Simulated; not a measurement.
A generator proposed this cell of SiF4.

```
Si F
1.0
     3.15788   -3.35930    0.00000
     3.15788    3.35930    0.00000
     0.00000    0.00000    2.80976
Si F
1 4
Direct
  0.00000 0.00000 0.00000
  0.27967 0.27967 0.00000
  0.18155 0.81845 0.50000
  0.81845 0.18155 0.50000
  0.72033 0.72033 0.00000
```

The calculation used DFT PBE, scalar-relativistic, plane waves, PAW. Plane waves to 420 eV, a k mesh through Γ of 4×4×6 on the computed 5-atom cell and Gaussian smearing (0.10 eV); no spin polarisation.

Formation energies are uncorrected and refer to the elements' standard structures at the same level (F₂ as a molecule).

Question: Estimate its pressure, forces and energy as it stands.

Answer: The pressure is -14.7 GPa (the mean over three directions, positive in compression), the largest force is 3.68 eV/Å, and the energy is −2.74 eV/atom against the elements. The shortest distance is 1.77 Å.

Question: How much does it gain on relaxing, and where does it end?

Answer: Relaxing gains about 0.17 eV/atom in 43 ionic steps and ends at −2.906 eV/atom on the finer mesh. The symmetry stays Cmmm (No. 65). The volume per atom grows by 21.5 %, from 11.9 to 14.5 Å³. The shortest distance goes from 1.77 Å (Si–F) to 1.60 Å (Si–F). Conventional cell: a = 6.831 Å, b = 7.580 Å, c = 2.798 Å. Si is surrounded by 2 F at 1.60 Å and 4 F at 1.83 Å; F on a site of symmetry m2m has 1 Si at 1.60 Å; around F on a site of symmetry 2mm lie 2 Si at 1.83 Å.

The last run used a 6×6×8 mesh (in the run's order of axes) for its 5-atom cell and Gaussian smearing of 0.02 eV. Weakly bound directions are ill-defined at this level, which has no dispersion term. The relaxation can't lower the symmetry of the start. A structure relaxed within its symmetry needn't be a true minimum.

Wall-clock times with 5 atoms in the input, where recorded: PBE single point, 1.6 s; PBE cell relaxation (2 runs), 32 s to 2.2 min each. They ran on one thread of Arm Neoverse V2. Launch command: `dft run input.yaml --threads 1 --pin off --max-ram 2048MiB --backend cpu --events-out ev --progress --plain --runs-dir out`. The times give a sense of scale, and aren't a controlled comparison. The hosts were shared, so the times are rough. The program was a development build.
